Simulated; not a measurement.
Polymorphs of Al₃CrB

These are results of DFT PBE, scalar-relativistic, plane waves, PAW, not measurements. Settings: cutoff 420 eV, Γ-centred meshes spaced at most about 0.3 Å⁻¹, and about 0.25 Å⁻¹ or finer for metals (2π included), Gaussian smearing. Spin is collinear.

Energies over the elements count from the elements' standard structures at the same level, with no fitted energy shifts.

These are static total energies at zero pressure. Only the structures computed here compete, so a lower one can exist. The magnetic state reached may not be the lowest.

Invented guesses were relaxed alike, and ends that match in structure, energy and magnetic state were merged. ΔE counts from the first row. Coordination counts Al or Cr atoms around B (for each partner element, those within 1.25 times its shortest distance or 1.15 times the sum of covalent radii, where it is the nearest in units of that sum or under 1.3; the shortest distance is added where it is long for a bond). The ends were matched against large subsets of the Crystallography Open Database and the Materials Project, so a missing match doesn't prove that a structure is unreported.

```csv
#,reached from,type and space group,atoms,Å³/atom,coordination,ΔE (meV/atom),gap on mesh (eV),moments,in databases
1,"a relaxed cell, shaken at random and relaxed again",C2 (No. 5),10,13.1,B 7,0,0.00,"parallel, 1.3 μB",no match
2,NaNbO3 type (P4/mbm),P4/mbm (No. 127),10,15.1,B 6,380,0.00,"parallel, 3.4 μB",no match
3,CaTiO3 type (Pm-3m),"antiperovskite, Pm-3m (No. 221)",5,14.8,B 6,416,0.00,"parallel, 3.5 μB",no match
4,random cell,P4/mmm (No. 123),5,16.2,B 8 from 2.6 Å,942,0.00,"parallel, 2.1 μB",no match
5,Fe3PdN type (Pm-3m),"antiperovskite, Pm-3m (No. 221)",5,20.3,B 12 from 3.3 Å,1313,0.00,"parallel, 1.2 μB",no match
```

The lowest: Space group C2 (No. 5), monoclinic, a = 7.711 Å, b = 7.676 Å, c = 4.695 Å, β = 109.2°. Al on a site of symmetry 2 has 2 B at 2.15 Å, 2 Cr at 2.57 Å and 5 Al at 2.60–2.74 Å; around Al on a site of symmetry 1 lie 1 B at 2.15 Å, 1 B at 2.29 Å, 2 Cr at 2.65–2.66 Å, 8 Al at 2.66–2.99 Å and 1 Cr at 2.92 Å; Al on a second site of symmetry 2 has 2 B at 2.27 Å, 5 Al at 2.60–2.82 Å, 2 Cr at 2.82 Å and 4 Al at 2.99 Å; around B lie 1 Cr at 2.10 Å, 5 Al at 2.15–2.29 Å and 1 Cr at 2.33 Å; around Cr on its first site lie 2 B at 2.33 Å, 4 Al at 2.57–2.66 Å, 1 Cr at 2.73 Å and 6 Al at 2.82–2.88 Å; 2 more sites not described. Its energy over the elements is +0.06 eV/atom. The separate elements lie lower, so it is unstable against them. An observed structure of this formula, if there is one, may be missing.

```
CELL_PARAMETERS angstrom
3.85540 -3.83777 0.00000
3.85540 3.83777 0.00000
-1.54342 0.00000 4.43446
ATOMIC_POSITIONS crystal
Al 0.80702 0.19298 0.00000
Al 0.67605 0.68642 0.06368
Al 0.31358 0.32395 0.93632
Al 0.14603 0.85397 0.00000
Al 0.09446 0.54515 0.43534
Al 0.45485 0.90554 0.56466
B 0.53467 0.05491 0.19940
B 0.94509 0.46533 0.80060
Cr 0.94214 0.05786 0.50000
Cr 0.58690 0.41310 0.50000
```

The second: Space group P4/mbm (No. 127), tetragonal, a = 5.697 Å, c = 4.661 Å. Al on a site of symmetry m2m is surrounded by 2 B at 2.11 Å and 2 Cr at 2.71 Å; Al on a site of symmetry 4/m has 2 B at 2.33 Å and 4 Cr at 2.85 Å; around B lie 4 Al at 2.11 Å and 2 Al at 2.33 Å; Cr is surrounded by 8 Al at 2.71–2.85 Å. Counting Al or Cr atoms around B, the first has B 7 and the second has B 6. Shaken at random and relaxed again, row 2 falls into row 1, 0.38 eV/atom lower, so it is a saddle point or a shallow minimum. Cells without such a test can be saddle points. Some candidate types were left out of the draw beforehand, so a known form may be missing.
